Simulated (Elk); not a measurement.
**Eigenvalues along a path: Fe (fcc type)**

```
cell (Å)
  0.0000 1.7479 1.7479
  1.7479 0.0000 1.7479
  1.7479 1.7479 0.0000
atom  nuclear charge  fractional position
  1  26.00  0.0000 0.0000 0.0000
```

This is a prototype cell at a chosen volume, and whether it is the ground state is a separate question.

Level of theory: DFT with PBE, scalar-relativistic, in Elk 11.2.3 (with local patches); a Γ-centred 19×19×19 k mesh, Fermi–Dirac smearing of 0.082 eV, R·Kmax = 7.5, lmax = 8, sphere radii Fe 2.16 bohr, no spin polarisation. all-electron APW+lo with Dirac cores.

This run: fcc structure.

Spin polarisation is left out, though a magnetic state may lie lower. Elk's basis wasn't converged run by run.

Path points, in fractions of the reciprocal vectors: Γ (0.000, 0.000, 0.000), X (0.500, 0.000, 0.500), U (0.625, 0.250, 0.625), K (0.375, 0.375, 0.750), L (0.500, 0.500, 0.500), W (0.500, 0.250, 0.750). The distance column jumps between branches of the path. Levels in eV from the Fermi level; bands 5 to 10, counted from the lowest band of the run. The gap is zero.

```
# k(1/Å) point b5 b6 b7 b8 b9 b10
0.000 Γ -8.73 -1.55 -1.55 -1.55 -0.07 -0.07
0.257 - -8.45 -1.69 -1.45 -1.45 -0.20 -0.03
0.514 - -7.65 -2.07 -1.16 -1.16 -0.54 0.11
0.770 - -6.45 -2.58 -0.91 -0.68 -0.68 0.30
1.027 - -5.26 -3.12 -0.88 -0.09 -0.09 0.52
1.284 - -4.69 -3.58 0.18 0.52 0.52 0.72
1.541 - -4.68 -3.88 0.87 1.03 1.03 1.97
1.797 X -4.73 -3.99 0.92 1.22 1.22 3.01
2.009 - -4.61 -3.91 0.57 0.81 1.18 3.85
2.221 - -4.29 -3.68 -0.41 0.50 1.06 5.35
2.433 U -3.83 -3.38 -1.24 0.11 0.84 7.07
3.533 K -3.83 -3.38 -1.24 0.11 0.84 7.07
3.772 - -3.29 -3.10 -1.93 -0.31 0.54 5.95
4.010 - -3.39 -2.59 -2.35 -0.60 0.17 3.76
4.248 - -4.20 -2.51 -2.02 -0.75 -0.25 2.18
4.487 - -5.43 -2.43 -1.56 -0.71 -0.65 1.09
4.725 - -6.72 -2.19 -1.30 -1.01 -0.53 0.37
4.963 - -7.79 -1.89 -1.31 -1.31 -0.33 0.02
5.202 - -8.49 -1.65 -1.49 -1.47 -0.14 -0.07
5.440 Γ -8.73 -1.55 -1.55 -1.55 -0.07 -0.07
5.699 - -8.44 -1.66 -1.48 -1.48 -0.11 -0.11
5.959 - -7.63 -1.90 -1.32 -1.32 -0.14 -0.14
6.218 - -6.45 -2.07 -1.29 -1.29 0.05 0.05
6.478 - -5.32 -1.76 -1.42 -1.42 0.46 0.46
6.737 - -4.78 -1.57 -1.57 -0.69 0.81 0.81
6.996 L -4.69 -1.63 -1.63 0.07 0.95 0.95
7.208 - -4.55 -1.77 -1.53 -0.58 0.93 1.81
7.420 - -4.16 -2.19 -1.28 -1.24 0.89 3.16
7.632 - -3.63 -2.74 -1.79 -0.81 0.84 4.66
7.844 - -3.21 -3.08 -2.16 -0.39 0.89 6.29
8.056 - -3.51 -2.66 -2.41 -0.22 1.09 7.97
8.267 W -3.62 -2.49 -2.49 -0.23 1.21 9.09
8.492 - -3.83 -3.15 -1.65 0.00 1.22 7.23
8.717 - -4.25 -3.62 -0.65 0.43 1.22 5.48
8.941 - -4.60 -3.90 0.46 0.79 1.22 3.92
9.166 X -4.73 -3.99 0.92 1.22 1.22 3.01
```

Timing: the Elk run behind this took 20 s of wall time on one thread of Arm Neoverse V1. Launch command: `OMP_NUM_THREADS=1 elk`. The host was shared with other jobs.
